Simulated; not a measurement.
## Structures of TeS3: which is lowest?

Plane-wave DFT with scalar-relativistic PAW potentials, cutoff 500 eV, Γ-centred meshes chosen by cell and gap, Gaussian smearing with energies taken to zero width. Every cell was relaxed (cell and atoms) in a run of its own, within the symmetry of its start. Functional: r2SCAN.

Relaxed structures (starts from databases or built by putting these elements on another compound's sites):
A. Pm-3m, 4 atoms in the computed cell, a = 4.222 Å; sites (symmetry × multiplicity) Te m-3m × 1, S 4/mm.m × 3; start: built
B. P6/mmm, 4 atoms in the computed cell, a = 4.814 Å, c = 5.005 Å; sites (symmetry × multiplicity) Te 6/mmm × 1, S -6m2 × 2 + 6/mmm × 1; start: built

Problem. Rank them by energy. Could pressure change the order?

Solution.
| structure | group | E − E(lowest) (meV/atom) | V (Å³/atom) | gap on mesh (eV) |
| --- | --- | --- | --- | --- |
| B | P6/mmm | 0.0 | 25.12 | 0.00 |
| A | Pm-3m | 223 | 18.82 | 0.00 |

B is lowest, 223 meV/atom under A. A is denser by 6.30 Å³/atom, so pressure favours it: ΔE/ΔV, with ΔE in eV and 1 eV/Å³ = 160.2 GPa, gives about 6 GPa for equal enthalpy if both cells were rigid, a rough figure since the two compress differently. Other structures may lie lower than all of these, and vibrations aren't counted.

Spin-orbit coupling is left out, which matters for the bands of heavy elements.

Time and hardware: of two timed runs behind this (r2SCAN cell relaxation; inputs of 4 atoms), the shorter took 87 s of wall time and the longer 2.8 min, on one thread of AMD EPYC 7R43 (Zen 3). Launch command: `dft run input.yaml --threads 1 --pin off --max-ram 2560MiB --backend cpu --events-out ev --progress --plain --runs-dir out`. The hosts were shared, so the times are rough. The program was a development build.
